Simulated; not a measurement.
Kick test of a cell of Zn4SeS3

The structure comes from a generated guess, relaxed at this level; another structure or a mixture of phases may lie lower.

Level of theory: DFT PBE, scalar-relativistic, plane waves, PAW. Plane waves to 420 eV, a k mesh through Γ of 8×8×4 on the computed 8-atom cell and Gaussian smearing (0.02 eV); no spin polarisation.

The cell below (8 atoms, space group P-4m2 (No. 115)) is relaxed within its symmetry.

```xyz
8
Lattice="3.9006 0.0000 0.0000 0.0000 3.9006 0.0000 0.0000 0.0000 11.0276" Properties=species:S:1:pos:R:3 pbc="T T T"
Zn    1.9503    0.0000    6.8534
Zn    0.0000    1.9503    9.5375
Zn    1.9503    0.0000    1.4901
Zn    0.0000    1.9503    4.1742
Se    1.9503    1.9503    0.0000
S     0.0000    0.0000    8.1955
S     0.0000    0.0000    2.8321
S     1.9503    1.9503    5.5138
```

For the test it was strained at random (σ = 1.5 % a component), the atoms were moved at random (σ = 0.15 Å), and all was relaxed again on a coarse 4×4×2 mesh (in the run’s order of axes) with 0.10 eV smearing, with no symmetry imposed.

Question: What happens?

Answer: It returns, within 1 meV/atom of the unmoved cell on that mesh and with the same symmetry when read at 0.1 Å. So it is stable against the distortions that fit this cell and that this random move excites. Modes that don't fit the cell aren't tested.

Wall-clock times with 8 atoms in the input, where recorded: PBE single point, 12 s; PBE cell relaxation (2 runs), 2.8 to 4.8 min each. They ran on one thread of Intel Xeon at 2.5 GHz (Skylake/Cascade Lake). The times give a sense of scale, and aren't a controlled comparison. The hosts were shared, so the times are rough. The program was a development build.
